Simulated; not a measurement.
Below is a relaxed structure of GaCl₃. The cell was found from a structure generator's guess, not taken from experiment.

Theory: DFT PBE, scalar-relativistic, plane waves, PAW. Cutoff 420 eV, Γ-centred mesh, Gaussian smearing, no spin polarisation.

```
Ga Cl
1.0
    -2.91359    2.91359    2.91359
     2.91359   -2.91359    2.91359
     2.91359    2.91359   -2.91359
Ga Cl
1 3
Direct
  0.00000 0.00000 0.00000
  0.00000 0.50000 0.50000
  0.50000 0.00000 0.50000
  0.50000 0.50000 0.00000
```

The zero of energy is the elements' standard structures at the same level (Cl₂ as a molecule); no fitted shifts are applied.

(1) What space group does it have?

(2) How far does it lie from the elements in energy?

(3) Is it a metal?

Results:

(1) Im-3m (No. 229). Conventional cell: a = 5.827 Å. Around Ga lie 6 Cl at 2.91 Å; Cl is surrounded by 2 Ga at 2.91 Å and 4 Cl at 2.91 Å.

(2) −0.10 eV/atom.

(3) Yes, bands cross the Fermi level on the 12×12×12 mesh.

The last run used a 12×12×12 mesh for its 4-atom cell and Gaussian smearing of 0.10 eV. The cell is a metal run without spin; a magnetic state may lie lower. Symmetry constrained the relaxation, so the result can be a saddle point. Another cell of GaCl3 relaxed alike, in P4/mmm, lies 121 meV/atom lower, so this cell isn't the stable form at this level.

Wall times with 4 atoms in the input, where recorded: PBE single point, 1.3 s; PBE cell relaxation (3 runs), 5.4 to 30 s each. They ran on one thread of AMD EPYC 9R45 (Zen 5) or Arm Neoverse V2. The times give a sense of scale, and aren't a controlled comparison. The hosts were shared with other jobs. The program was a development build.
